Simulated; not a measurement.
Computed with DFT PBE, scalar-relativistic, plane waves, PAW. Several structures of CaO were relaxed, and the powder pattern of one of them was computed from 10° to 70° in 2θ (λ = 1.5406 Å; lines under 1 % are left out).

Cu Kα1 powder pattern (kinematic, no thermal factors).
```json
{"2θ (°)": "29.75", "relative intensity": "49"}
{"2θ (°)": "30.69", "relative intensity": "36"}
{"2θ (°)": "37.04", "relative intensity": "66"}
{"2θ (°)": "44.03", "relative intensity": "100"}
{"2θ (°)": "48.84", "relative intensity": "42"}
{"2θ (°)": "59.47", "relative intensity": "22"}
{"2θ (°)": "63.38", "relative intensity": "16"}
{"2θ (°)": "63.92", "relative intensity": "4"}
{"2θ (°)": "63.97", "relative intensity": "9"}
{"2θ (°)": "67.90", "relative intensity": "9"}
{"2θ (°)": "68.42", "relative intensity": "12"}
```

**Question.** Which structure gives it?
A. Space group P3_212 (No. 153), trigonal, a = 3.835 Å, c = 8.147 Å. Ca has 3 O at 2.18–2.23 Å; O has 3 Ca at 2.18–2.23 Å.
B. Space group F-43m (No. 216), cubic, a = 5.243 Å. Around Ca lie 4 O at 2.27 Å; around O lie 4 Ca at 2.27 Å.
C. Space group I4_1md (No. 109), tetragonal, a = 3.106 Å, c = 11.643 Å. Ca is surrounded by 6 O at 2.41–2.47 Å; O has 6 Ca at 2.41–2.47 Å.

**Answer.** C. Its strongest line, at 2θ = 44.03°, has d = λ/(2 sin θ) = 2.055 Å and is the (1 1 2) reflection of the conventional I4_1md cell with a = 3.106 Å, c = 11.643 Å. The others have their strongest lines at 29.0° (A); 29.5° (B).

The cells needn't be stable.
